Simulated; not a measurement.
A relaxation computed with an electronic-structure code, from input to last step.

```yaml
crystal:
  lattice:
    - [-2.0177486808, 2.0177486808, 5.2940930733]
    - [2.0177486808, -2.0177486808, 5.2940930733]
    - [2.0177486808, 2.0177486808, -5.2940930733]
  atoms:
    - { symbol: Ba, position: [0.0, 0.0, 0.0] }
    - { symbol: Ga, position: [0.25, 0.75, 0.5] }
    - { symbol: Ga, position: [0.75, 0.25, 0.5] }
    - { symbol: H, position: [0.626, 0.626, 0.0] }
    - { symbol: H, position: [0.374, 0.374, 0.0] }
basis:
  ecutwfc: 420
kpoints:
  mp_grid: { grid: [6, 6, 6] }
hamiltonian:
  xc: pbe
scf:
  occupations: { method: gaussian, width: 0.1 }
  lower_state_search: "off"
output:
  forces: true
  stress: true
  eigenvalues: true
relax:
  adjacent_minimum: "off"
  f_tol: 0.04
  max_steps: 70
  cell: { stress_tol: 0.4 }
```

```bash
dft run input.yaml --threads 1 --pin off --max-ram 2560MiB --backend cpu --events-out ev --progress --plain --runs-dir out
```

The calculation used DFT PBE, scalar-relativistic, plane waves, PAW.

Of 10 frames 9 are shown, positions in Å and forces in eV/Å; the SCF threshold varies from step to step. Steps run on the plane waves of an earlier cell, with a Pulay correction in the pressure. The basis is chosen afresh for the last frame, the zero of the energies, and at times for earlier ones too; energy and pressure can step there, also at an unchanged geometry. Here that happened at step 8 (-4 meV/atom, 0.3 GPa); frames between the last choice of the basis and such a step carry an error that grows, as the cell changes, to that size.

```xyz
5
Lattice="-2.0177 2.0177 5.2941 2.0177 -2.0177 5.2941 2.0177 2.0177 -5.2941" Properties=species:S:1:pos:R:3:forces:R:3 pbc="T T T" step=1 free_energy_over_end_meV_per_atom=198.32 pressure_GPa=2.63
Ba    0.0000    0.0000    0.0000    0.0000    0.0000    0.0000
Ga    2.0177    0.0000    2.6470    0.0000    0.0000    0.0000
Ga    0.0000    2.0177    2.6470    0.0000    0.0000    0.0000
H     0.0000    0.0000    6.6282    0.0000    0.0000   -0.4108
H     0.0000    0.0000    3.9600    0.0000    0.0000    0.4108
5
Lattice="-1.9962 1.9962 5.5522 1.9962 -1.9962 5.5522 1.9962 1.9962 -5.5522" Properties=species:S:1:pos:R:3:forces:R:3 pbc="T T T" step=2 free_energy_over_end_meV_per_atom=125.33 pressure_GPa=0.74
Ba    0.0000    0.0000    0.0000    0.0000    0.0000    0.0000
Ga    1.9962    0.0000    2.7761    0.0000    0.0000    0.0000
Ga    0.0000    1.9962    2.7761    0.0000    0.0000    0.0000
H     0.0000    0.0000    6.8848    0.0000    0.0000   -0.4270
H     0.0000    0.0000    4.2195    0.0000    0.0000    0.4270
5
Lattice="-1.9371 1.9371 5.8121 1.9371 -1.9371 5.8121 1.9371 1.9371 -5.8121" Properties=species:S:1:pos:R:3:forces:R:3 pbc="T T T" step=3 free_energy_over_end_meV_per_atom=50.19 pressure_GPa=0.45
Ba    0.0000    0.0000    0.0000    0.0000    0.0000    0.0000
Ga    1.9371    0.0000    2.9060    0.0000    0.0000    0.0000
Ga    0.0000    1.9371    2.9060    0.0000    0.0000    0.0000
H     0.0000    0.0000    7.0706    0.0000    0.0000   -0.2904
H     0.0000    0.0000    4.5536    0.0000    0.0000    0.2904
5
Lattice="-1.8779 1.8779 6.0736 1.8779 -1.8779 6.0736 1.8779 1.8779 -6.0736" Properties=species:S:1:pos:R:3:forces:R:3 pbc="T T T" step=4 free_energy_over_end_meV_per_atom=10.80 pressure_GPa=0.93
Ba    0.0000    0.0000    0.0000    0.0000    0.0000    0.0000
Ga    1.8779    0.0000    3.0368    0.0000    0.0000    0.0000
Ga    0.0000    1.8779    3.0368    0.0000    0.0000    0.0000
H     0.0000    0.0000    7.2280    0.0000    0.0000   -0.0540
H     0.0000    0.0000    4.9192    0.0000    0.0000    0.0540
5
Lattice="-1.8683 1.8683 6.2847 1.8683 -1.8683 6.2847 1.8683 1.8683 -6.2847" Properties=species:S:1:pos:R:3:forces:R:3 pbc="T T T" step=5 free_energy_over_end_meV_per_atom=7.20 pressure_GPa=0.02
Ba    0.0000    0.0000    0.0000    0.0000    0.0000    0.0000
Ga    1.8683    0.0000    3.1424    0.0000    0.0000    0.0000
Ga    0.0000    1.8683    3.1424    0.0000    0.0000    0.0000
H     0.0000    0.0000    7.4867    0.0000    0.0000   -0.1167
H     0.0000    0.0000    5.0828    0.0000    0.0000    0.1167
5
Lattice="-1.8728 1.8728 6.2853 1.8728 -1.8728 6.2853 1.8728 1.8728 -6.2853" Properties=species:S:1:pos:R:3:forces:R:3 pbc="T T T" step=6 free_energy_over_end_meV_per_atom=4.94 pressure_GPa=-0.15
Ba    0.0000    0.0000    0.0000    0.0000    0.0000    0.0000
Ga    1.8728    0.0000    3.1426    0.0000    0.0000    0.0000
Ga    0.0000    1.8728    3.1426    0.0000    0.0000    0.0000
H     0.0000    0.0000    7.4187    0.0000    0.0000   -0.0488
H     0.0000    0.0000    5.1518    0.0000    0.0000    0.0488
5
Lattice="-1.8664 1.8664 6.3121 1.8664 -1.8664 6.3121 1.8664 1.8664 -6.3121" Properties=species:S:1:pos:R:3:forces:R:3 pbc="T T T" step=7 free_energy_over_end_meV_per_atom=4.61 pressure_GPa=0.05
Ba    0.0000    0.0000    0.0000    0.0000    0.0000    0.0000
Ga    1.8664    0.0000    3.1560    0.0000    0.0000    0.0000
Ga    0.0000    1.8664    3.1560    0.0000    0.0000    0.0000
H     0.0000    0.0000    7.3873    0.0000    0.0000    0.0266
H     0.0000    0.0000    5.2368    0.0000    0.0000   -0.0266
5
Lattice="-1.8664 1.8664 6.3121 1.8664 -1.8664 6.3121 1.8664 1.8664 -6.3121" Properties=species:S:1:pos:R:3:forces:R:3 pbc="T T T" step=8 free_energy_over_end_meV_per_atom=0.52 pressure_GPa=0.39
Ba    0.0000    0.0000    0.0000    0.0000    0.0000    0.0000
Ga    1.8664    0.0000    3.1560    0.0000    0.0000    0.0000
Ga    0.0000    1.8664    3.1560    0.0000    0.0000    0.0000
H     0.0000    0.0000    7.3873    0.0000    0.0000    0.0290
H     0.0000    0.0000    5.2368    0.0000    0.0000   -0.0290
5
Lattice="-1.8709 1.8709 6.3630 1.8709 -1.8709 6.3630 1.8709 1.8709 -6.3630" Properties=species:S:1:pos:R:3:forces:R:3 pbc="T T T" step=10 free_energy_over_end_meV_per_atom=0.00 pressure_GPa=-0.06
Ba    0.0000    0.0000    0.0000    0.0000    0.0000    0.0000
Ga    1.8709    0.0000    3.1815    0.0000    0.0000    0.0000
Ga    0.0000    1.8709    3.1815    0.0000    0.0000    0.0000
H     0.0000    0.0000    7.4633    0.0000    0.0000    0.0046
H     0.0000    0.0000    5.2628    0.0000    0.0000   -0.0046
```

The start puts this composition into another compound's structure type, which needn't suit it. At the end the space group is I4/mmm (tolerance 0.05 Å).

It took 23 s on 1 thread of Intel(R) Xeon(R) 6975P-C (Granite Rapids), on a shared host, peak memory 0.44 GiB.

The k mesh is coarse.